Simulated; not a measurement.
Molecular dynamics on a 2×2×1 supercell (16 atoms) of ZnCdSe2 (ordering on zincblende), relaxed with r2SCAN. Forces come from r2SCAN: Langevin thermostat and barostat (NPT), 800 K, steps of 1.5 fs. Classical nuclei, no spin polarisation; a few dozen steps show the first response, not equilibrium. The structure comes from a prototype and may be hypothetical.

```yaml
crystal:
  lattice:
    - [8.3012041495, 0.0, 0.0]
    - [0.0, 8.3012041495, 0.0]
    - [0.0, 0.0, 5.9547743167]
  atoms:
    - { symbol: Zn, position: [0.0, 0.0, 0.0] }
    - { symbol: Se, position: [0.0, 0.25, 0.2262045898] }
    - { symbol: Cd, position: [0.25, 0.25, 0.5] }
    - { symbol: Se, position: [0.25, 0.0, 0.7737954102] }
    - { symbol: Zn, position: [0.0, 0.5, 0.0] }
    - { symbol: Se, position: [0.0, 0.75, 0.2262045898] }
    - { symbol: Cd, position: [0.25, 0.75, 0.5] }
    - { symbol: Se, position: [0.25, 0.5, 0.7737954102] }
    - { symbol: Zn, position: [0.5, 0.0, 0.0] }
    - { symbol: Se, position: [0.5, 0.25, 0.2262045898] }
    - { symbol: Cd, position: [0.75, 0.25, 0.5] }
    - { symbol: Se, position: [0.75, 0.0, 0.7737954102] }
    - { symbol: Zn, position: [0.5, 0.5, 0.0] }
    - { symbol: Se, position: [0.5, 0.75, 0.2262045898] }
    - { symbol: Cd, position: [0.75, 0.75, 0.5] }
    - { symbol: Se, position: [0.75, 0.5, 0.7737954102] }
kpoints:
  mp_grid: { grid: [2, 2, 2] }
hamiltonian:
  xc: r2scan
scf:
  occupations: { method: fermi_dirac, width: 0.069 }
md:
  ensemble: npt_langevin
  temperature: 800
  timestep: 1.5
  n_steps: 40
  initial_velocities: maxwell_boltzmann
  seed: 6901
```

Run as `dft run input.yaml --threads 4 --pin off --max-ram 3686MiB --backend cpu --events-out ev --progress --plain --runs-dir out`. It ended after 7.6 min on 4 threads of Arm Neoverse N1, on a shared host, load about 0.9 per core; peak host memory 2.9 GiB.

```
step  t (fs)  T (K)  free energy F from step 0 (meV/atom)  kinetic energy (meV/atom)  pressure (GPa)  volume (Å³/atom)  largest force (eV/Å)
   0       0    750                                   0.0                       96.9            0.44             25.65                  0.01
   1     1.5    749                                   0.2                       96.8            0.44             25.65                  0.14
   2       3    743                                   0.8                       96.1            0.42             25.67                  0.27
   3     4.5    778                                   1.8                      100.6            0.42             25.68                  0.39
   4       6    709                                   3.2                       91.7            0.36             25.70                  0.51
   5     7.5    696                                   4.8                       89.9            0.31             25.73                  0.61
   6       9    689                                   6.8                       89.1            0.27             25.77                  0.71
   7    10.5    694                                   9.1                       89.7            0.21             25.81                  0.80
   8      12    757                                  11.9                       97.9            0.19             25.86                  0.90
   9    13.5    704                                  15.0                       91.0            0.11             25.90                  0.99
  10      15    678                                  18.4                       87.6            0.06             25.94                  1.07
  11    16.5    706                                  22.0                       91.3            0.04             25.98                  1.16
  12      18    629                                  25.8                       81.3           -0.02             26.01                  1.24
```

The temperature goes from 750 K to 629 K in 18 fs. The thermostat hasn't had time to restore it. The job's limit cut the run after 12 of 40 steps.

Positions (Å) and forces (eV/Å) at step 12:
```
cell (Å): 8.341 0.000 0.000; 0.000 8.341 0.000; 0.000 0.000 5.983
Zn  -0.111  -0.017  -0.051     0.940   0.061   0.618
Se   0.018   2.093   1.352    -0.164  -0.101  -0.124
Cd   2.112   2.116   2.973    -0.442  -0.230   0.430
Se   2.057  -0.023   4.628     0.194   0.246  -0.036
Zn  -0.127   4.151   0.002     0.536   0.202   0.262
Se   0.010   6.283   1.343    -0.248  -0.237   0.180
Cd   2.117   6.227   3.006    -0.161   0.005  -0.036
Se   2.058   4.133   4.665    -0.082   0.197  -0.069
Zn   4.222  -0.049  -0.092    -0.215   0.459   0.130
Se   4.164   2.143   1.480     0.218  -0.276  -1.194
Cd   6.250   2.108   2.956     0.400  -0.026   0.015
Se   6.339   0.041   4.591    -0.991  -0.055  -0.335
Zn   4.134   4.131  -0.019     0.154   0.222   0.185
Se   4.161   6.335   1.325     0.258  -0.569   0.145
Cd   6.221   6.202   3.056     0.157   0.666  -0.859
Se   6.282   4.196   4.557    -0.555  -0.566   0.688
```
